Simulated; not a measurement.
# TePd (Pm-3m): single point with PBE0

Aim: the single point of TePd with PBE0.

Everything below comes from runs of the program. Logs are shortened: lines on timing, memory, paths and dates and some standing lists are left out, and cuts for length are marked.

## (1) The structure

The structure is cubic, space group Pm-3m (No. 221). The conventional cell has a = 3.631 Å, b = 3.631 Å, c = 3.631 Å, α = 90.00°, β = 90.00°, γ = 90.00°. Pd (site symmetry m-3m) is surrounded by 8 Te at 3.14 Å. Te (site symmetry m-3m) is surrounded by 8 Pd at 3.14 Å.

Measurements of this composition are mostly on another form, of space group No. 194.

## (2) Single point, PBE0

The input, input:

```
crystal:
  lattice:
    - [3.63109312, 0.0, 0.0]
    - [0.0, 3.63109312, 0.0]
    - [0.0, 0.0, 3.63109312]
  atoms:
    - { symbol: Pd, position: [0.0, 0.0, 0.0] }
    - { symbol: Te, position: [0.5, 0.5, 0.5] }
hamiltonian:
  xc: pbe0
  pseudopotentials: { kind: paw }
kpoints:
  mp_grid: { grid: [4, 4, 4] }
scf:
  occupations: { method: fermi_dirac, width: 0.05 }
output:
  forces: true
  stress: true
  eigenvalues: true
```

Potentials or basis: built-in PAW.

Output:

```text
Warning: output.stress: scf.convergence.dr2_threshold = 1e-7 eV (the SCF's general default) is looser than the 2e-10 eV advised for a printed stress (1e-10 eV for each atom of the cell: 2). What an SCF threshold leaves in a stress goes as its square root, and in the free energy as the threshold itself, and one threshold admits the most on a small cell: of the crystals measured, under no hybrid functional and no lock of the moments, on runs that ended without the residual-converged pass, on stresses that held no estimate of that error, the worst erred by over 100 MPa in a component at 1e-7 eV an atom and by under 5 at 1e-10. Set scf.convergence.dr2_threshold to 2e-10 eV or tighter. The threshold is an SCF's pass mark: one that does not reach it within its budget of iterations ends unconverged, or closes short of it on a stop that the run arms, and scf.convergence.dr2_threshold's page says what that costs each kind of run
Warning: output.stress: scf.exx.energy_threshold = 1e-6 eV is looser than the 2e-8 eV advised for a stress under a hybrid functional (1e-8 eV for each atom of the cell: 2). Every SCF of the exchange loop can meet its threshold on dr2 while the loop round them stops early: no threshold on dr2 bounds what that leaves in the stress. Set scf.exx.energy_threshold to 2e-8 eV or tighter. The threshold is the loop's pass mark: a loop that does not reach it within its budget of cycles ends unconverged, and scf.exx.energy_threshold's page has the law
GPUs: using 1 of 1 available (devices: 1).
Engine: dft, x86_64-unknown-linux-gnu
Pseudopotentials: kind: paw
Pseudopotential: Pd, paw, valence charge 18, recommended cutoff 420 eV (normal), Pd.paw
Pseudopotential: Te, paw, valence charge 16, recommended cutoff 420 eV (normal), Te.paw
Functional definition: PBE0
  parameter a = 0.25
  parameter kappa = 0.804
  parameter beta = 0.06672455060314922
  exchange = (1 - a)*pbe_x(kappa = kappa, mu = beta*pi^2/3) + a*exact_x
  correlation = pbe_c(beta = beta)
device memory: the entry about to start is reckoned to put 0.5 GiB on a device that reports 20.8 GiB free (of which the cap on the GPU budget leaves the run 18.0 GiB)
GPU FFT provider: cuFFT
GPU libraries: cuBLAS 13.8.2, cuFFT 12.4.0, cuSOLVER 12.3.4
Crystal: 2 atoms, lattice volume = 47.875 Å³
Basis set: ecut = 420 eV, 925 PW (Γ), exchange–correlation on 50×50×50 points (8 copies of the dense FFT grid, shifted against one another)
Bands: 21, of which v1, the nominal top of the filled ones, is band 17 counted from 1 (16 counted from 0)
Symmetry: 48 space group operations
Space group: Pm-3m (ITA 221), of the structure as read, at distance tolerance 3.6e-5 Å
k-points: 10 of 64
Non-local potential: Pd, projectors of the file, l = 0: 2, l = 1: 2, l = 2: 2, l = 3: 1
Non-local potential: Te, projectors of the file, l = 0: 2, l = 1: 2, l = 2: 2, l = 3: 2
PAW form: soft (Blöchl's): semilocal exchange-correlation on the pseudo side does not see the compensation charge
PAW frozen core: Pd, regenerated for the run's functional, and the local potential with it (the file was generated under x = pbe(κ = 0.804, μ = 0.2195149727645171), c = pbe(β = 0.06672455060314922))
PAW frozen core: Te, regenerated for the run's functional, and the local potential with it (the file was generated under x = pbe(κ = 0.804, μ = 0.2195149727645171), c = pbe(β = 0.06672455060314922))
PAW one-centre angular grid: Pd, 590 points (default); XC on 64 Gauss nodes
PAW one-centre angular grid: Te, 590 points (default); XC on 64 Gauss nodes
Initial density: superposition of atomic densities (neutral atoms: chi_scale 0, normalization atom), corrected by the library's trained network
Initial wavefunctions: pseudopotential atomic-orbital guess
GPU buffer pool allocated for 15625 grid points (all kernels)
GPU transforms: local potential and band sums: pruned to the plane-wave sphere, on 25×25×25
Functional: x = pbe(κ = 0.804, μ = 0.2195149727645171), c = pbe(β = 0.06672455060314922), warm-up for x = 0.75 pbe(κ = 0.804, μ = 0.2195149727645171) + 0.25 exact, c = pbe(β = 0.06672455060314922)
SCF iter   1: F=—  HF=-13952.880472 eV  |F-HF|=—  |Δ(HF+E_count)|=         —  Δρ=2.18e-3  dr2=1.71e-3  ethr=1.77e-3  ⟨swp⟩=8.6  Hψ=867  notcnv=0
preconditioner: auto → none  [insulator: Δε(μ)=0.838 eV  Ē_g=7.849 eV  σ=0.050 eV  W_gap=0.85  n_scr=18 (ndim 8)  ℏωp=21.5 eV  f_vac=0.000  D(μ)=1.11/eV (n_scr^D=6)]
iter 2 solved again at ethr=4.86e-7 eV; its pass at ethr=5.04e-6 eV (dr2=1.65e-4 eV) is discarded
SCF iter   2: F=—  HF=-13952.880884 eV  |F-HF|=—  |Δ(HF+E_count)|=   4.12e-4  Δρ=8.99e-4  dr2=1.63e-4  ethr=4.86e-7  ⟨swp⟩=2.4  Hψ=966  notcnv=0  defer=1
SCF iter   3: F=—  HF=-13952.880975 eV  |F-HF|=—  |Δ(HF+E_count)|=   9.12e-5  Δρ=2.25e-4  dr2=1.68e-5  ethr=4.80e-7  ⟨swp⟩=2.3  Hψ=391  notcnv=0  defer=1
SCF iter   4: F=—  HF=-13952.880982 eV  |F-HF|=—  |Δ(HF+E_count)|=   7.13e-6  Δρ=3.04e-5  dr2=3.39e-7  ethr=4.95e-8  ⟨swp⟩=3.3  Hψ=460  notcnv=0
SCF iter   5: F=—  HF=-13952.880983 eV  |F-HF|=—  |Δ(HF+E_count)|=   2.17e-7  Δρ=6.95e-6  dr2=1.13e-8  ethr=9.98e-10  ⟨swp⟩=3.8  Hψ=525  notcnv=0
SCF iter   6: F=—  HF=-13952.880983 eV  |F-HF|=—  |Δ(HF+E_count)|=   3.75e-9  Δρ=2.15e-6  dr2=1.93e-9  ethr=3.33e-11  ⟨swp⟩=3.2  Hψ=517  notcnv=0
SCF iter   7: F=-13952.880983 eV  HF=-13952.880983 eV  |F-HF|=9.64e-11  |Δ(HF+E_count)|=  4.18e-10  Δρ=5.49e-7  dr2=1.19e-10  ethr=5.68e-12  ⟨swp⟩=2.2  Hψ=388  notcnv=0
[... 30 lines left out ...]
preconditioner: auto → none  [insulator: Δε(μ)=0.235 eV  Ē_g=9.863 eV  σ=0.050 eV  W_gap=0.59  n_scr=18 (ndim 8)  ℏωp=21.5 eV  f_vac=0.000  D(μ)=0.56/eV (n_scr^D=0)]
SCF iter   2: F=—  HF=-13958.289660 eV  |F-HF|=—  |Δ(HF+E_count)|=   1.20e-3  Δρ=1.83e-4  dr2=1.52e-3  ethr=1.61e-5  ⟨swp⟩=3.0  Hψ=423  notcnv=0
SCF iter   3: F=-13958.293248 eV  HF=-13958.293456 eV  |F-HF|=2.08e-4  |Δ(HF+E_count)|=   3.80e-3  Δρ=5.83e-4  dr2=2.70e-4  ethr=2.25e-8  ⟨swp⟩=4.1  Hψ=736  notcnv=0
SCF 3 stopped early in 3 iterations: F = -13958.293248 eV  dr2 = 2.70e-4
hybrid outer 2: dexx = +4.569e-3 eV, tail = 8.33e-3 eV, Δε = 2.49e-1 eV (about 6.49e-2 eV left of the loop's levels)
GPU FFT provider: cuFFT
GPU libraries: cuBLAS 13.8.2, cuFFT 12.4.0, cuSOLVER 12.3.4
GPU buffer pool allocated for 15625 grid points (all kernels)
GPU transforms: local potential and band sums: pruned to the plane-wave sphere, on 25×25×25
Exchange kernel: α = 0.2500, full range, Wigner–Seitz truncation, v(0) = 7229.9889 eV·Å³, q-mesh 4×4×4, nearest image of the exchange supercell L = 14.52 Å, pair-density grid 18×18×18, without the augmentation charges, whose exchange is taken in its separable form by FFT convolution over the k-point mesh (sized by the pseudopotential files, 25×25×25 at the most), smooth part of the exact exchange by density-matrix convolution in up to 1.51 GiB of GPU memory as planned if the GPU has room (build and FFT work areas not counted)
Frozen-core exchange: fock
SCF iter   1: F=—  HF=-13958.293570 eV  |F-HF|=—  |Δ(HF+E_count)|=         —  Δρ=2.08e-4  dr2=2.87e-5  ethr=8.15e-6  ⟨swp⟩=2.3  Hψ=423  notcnv=0
preconditioner: auto → none  [insulator: Δε(μ)=0.458 eV  Ē_g=9.843 eV  σ=0.050 eV  W_gap=0.67  n_scr=18 (ndim 8)  ℏωp=21.5 eV  f_vac=0.000  D(μ)=0.42/eV (n_scr^D=0)]
SCF iter   2: F=—  HF=-13958.293564 eV  |F-HF|=—  |Δ(HF+E_count)|=   5.08e-6  Δρ=2.15e-5  dr2=5.14e-6  ethr=7.28e-8  ⟨swp⟩=3.0  Hψ=442  notcnv=0
SCF iter   3: F=—  HF=-13958.293564 eV  |F-HF|=—  |Δ(HF+E_count)|=   2.87e-8  Δρ=8.01e-6  dr2=5.06e-6  ethr=2.68e-10  ⟨swp⟩=4.0  Hψ=629  notcnv=0
SCF iter   4: F=—  HF=-13958.293636 eV  |F-HF|=—  |Δ(HF+E_count)|=   7.13e-5  Δρ=1.19e-4  dr2=8.27e-6  ethr=3.75e-11  ⟨swp⟩=5.1  Hψ=866  notcnv=0
SCF iter   5: F=—  HF=-13958.293634 eV  |F-HF|=—  |Δ(HF+E_count)|=   1.86e-6  Δρ=8.38e-6  dr2=7.20e-8  ethr=3.75e-11  ⟨swp⟩=4.9  Hψ=731  notcnv=0
SCF iter   6: F=—  HF=-13958.293634 eV  |F-HF|=—  |Δ(HF+E_count)|=   1.02e-8  Δρ=1.29e-6  dr2=2.53e-8  ethr=3.75e-11  ⟨swp⟩=3.0  Hψ=452  notcnv=0
SCF iter   7: F=—  HF=-13958.293634 eV  |F-HF|=—  |Δ(HF+E_count)|=  3.47e-10  Δρ=2.04e-7  dr2=2.45e-8  ethr=3.77e-12  ⟨swp⟩=2.8  Hψ=399  notcnv=0
SCF iter   8: F=—  HF=-13958.293634 eV  |F-HF|=—  |Δ(HF+E_count)|=   2.07e-7  Δρ=8.43e-6  dr2=3.83e-8  ethr=1.34e-12 (applied; sched 1.00e-12)  ⟨swp⟩=4.7  Hψ=732  notcnv=0
SCF iter   9: F=-13958.293634 eV  HF=-13958.293634 eV  |F-HF|=2.36e-11  |Δ(HF+E_count)|=   9.10e-9  Δρ=1.78e-7  dr2=3.99e-10  ethr=1.08e-12 (applied; sched 1.00e-12)  ⟨swp⟩=4.3  Hψ=617  notcnv=0
SCF 4 converged in 9 iterations: F = -13958.293634 eV  dr2 = 3.99e-10
  Residual-converged pass: ⟨swp⟩=1.9  Hψ=266  notcnv=0  max |occ|·‖R‖ = 2.4e-6 eV (tolerance 2.4e-6 eV)  dr2=3.99e-10  dr2_onsite=2.62e-12  max |Δocc| = 2.5e-13
hybrid outer 3: dexx = +1.115e-5 eV, tail = 4.16e-8 eV, Δε = 4.47e-2 eV (about 1.06e-3 eV left of the loop's levels)
hybrid SCF converged: 3 outer / 18 inner (+7 warm-up), last move |dexx| = 1.12e-5 eV, tail = 4.16e-8 eV
Stability not checked: this state was not tested for a lower state beside it, because the functional holds exact exchange (a hybrid, or Hartree-Fock), whose exchange loop this test does not read (fock_operator; see scf.lower_state_search)
Free energy (F): -13958.293634 eV
Frozen-core exchange: fock
Harris-Foulkes:  -13958.293634 eV  (|F-HF|=2.36e-11)
Internal energy: -13958.290598 eV  (E = F + TS)
E sigma→0 (E₀):  -13958.292116 eV
Entropy (-TS):   -0.003035 eV (-1.518 meV/atom)
Fermi energy:    12.731981 eV
--- Per-component energies (eV) ---
  E_band       = -558.560895
  E_kinetic    = 692.598695
  E_local      = -3297.252060  (includes V_loc(G=0)·N_el)
  E_nonlocal   = -91.711834
  E_hartree    = 1627.981390
  E_xc         = -224.170800
  E_vxc        = -241.109535  (∫ρ·V_xc dr)
  E_exx        = -129.790348  (= α·E_x^exact, valence–valence)
  E_paw        = -8356.319267  (= ΣΔE_a)
  E_vpaw       = -617.468217  (= ΣTr[D̂ρ^β])
  E_aug_tail   = 0.000014  (compensation charges beyond the density's cutoff)
  E_ewald      = -4178.898487
  E_core_change = -0.727903  (= ΣΔE_core)
  E_smearing   = -0.003035  (= −TS)
  E_closure    = 0.000000  (closes the sum)
  Σ components = -13958.293634   (vs F -13958.293634, Δ=0.00e0)
--- Forces (eV/Å), atoms counted from 1 ---
  atom   1  Pd    -0.00000000     0.00000000     0.00000000
  atom   2  Te    -0.00000000     0.00000000     0.00000000
  max |Σ_I F_I| component: 8.68e-30 eV/Å
--- Stress (GPa, compression-positive) ---
      -13.533477      -0.000000       0.000000
        0.000000     -13.533477       0.000000
        0.000000       0.000000     -13.533477
  P = ⅓ Tr σ = -13.5335 GPa (-135.335 kbar)
--- Band table (eV; the first three rows and the last of 10) ---
  k-point 0: bands = ["-76.2301", "-40.6729", "-40.6729", "-40.6729", "-28.4566", "-28.4566", "-28.4400", "-28.4400", "-28.4400", "-2.2817", "8.2841", "8.2841", "9.6049", "9.6049", "9.6049", "11.2819", "11.2819", "11.2819", "14.8400", "19.6653", "19.6653"]
  k-point 1: bands = ["-76.2298", "-40.6789", "-40.6733", "-40.6733", "-28.4564", "-28.4489", "-28.4425", "-28.4425", "-28.4399", "-1.7639", "7.0039", "8.3923", "8.8202", "8.8202", "9.6036", "9.6719", "13.1556", "13.1556", "16.6422", "19.4782", "21.9278"]
  k-point 2: bands = ["-76.2297", "-40.6848", "-40.6732", "-40.6732", "-28.4560", "-28.4441", "-28.4441", "-28.4416", "-28.4397", "-1.0708", "5.0461", "8.4004", "8.4004", "8.5056", "9.6076", "9.9886", "14.5612", "14.5612", "17.8631", "19.2677", "19.9282"]
  k-point 9: bands = ["-76.2291", "-40.6838", "-40.6838", "-40.6838", "-28.4483", "-28.4483", "-28.4483", "-28.4330", "-28.4330", "0.9263", "6.2995", "6.2995", "6.2995", "9.8964", "9.8964", "12.6976", "12.6976", "12.6976", "15.2233", "15.2233", "15.2233"]
```

Wall time 17 s (1 × NVIDIA H100 80GB HBM3 with 2 threads of AMD EPYC 7R13 (Zen 3), shared host); peak memory 1.7 GiB.

What came out:

| Item | Value |
| --- | --- |
| Free energy | -13958.2936 eV |
| Pressure | -13.5 GPa |
| Band gap on the k mesh | none (metal or under the smearing width) |

Levels at points of the mesh, in eV from the Fermi level:
```tsv
k point	band 15	band 16	band 17	band 18	band 19	band 20
(0.00, 0.00, 0.00)	-3.13	-1.45	-1.45	-1.45	2.11	6.93
(0.00, 0.00, -0.50)	-3.12	-2.74	1.83	1.83	5.13	6.54
(0.00, -0.50, -0.50)	-3.56	-2.93	-2.89	0.98	1.34	9.17
(-0.50, -0.50, -0.50)	-2.84	-0.03	-0.03	-0.03	2.49	2.49
```

Caveat: the k mesh is coarse (spacing up to 0.43 Å⁻¹), so the values aren't converged, least of all with exact exchange; the PAW data sets come from PBE, with cores solved anew for the run's functional, which leaves a small shift of forces and pressure; the thresholds are loose for stress.
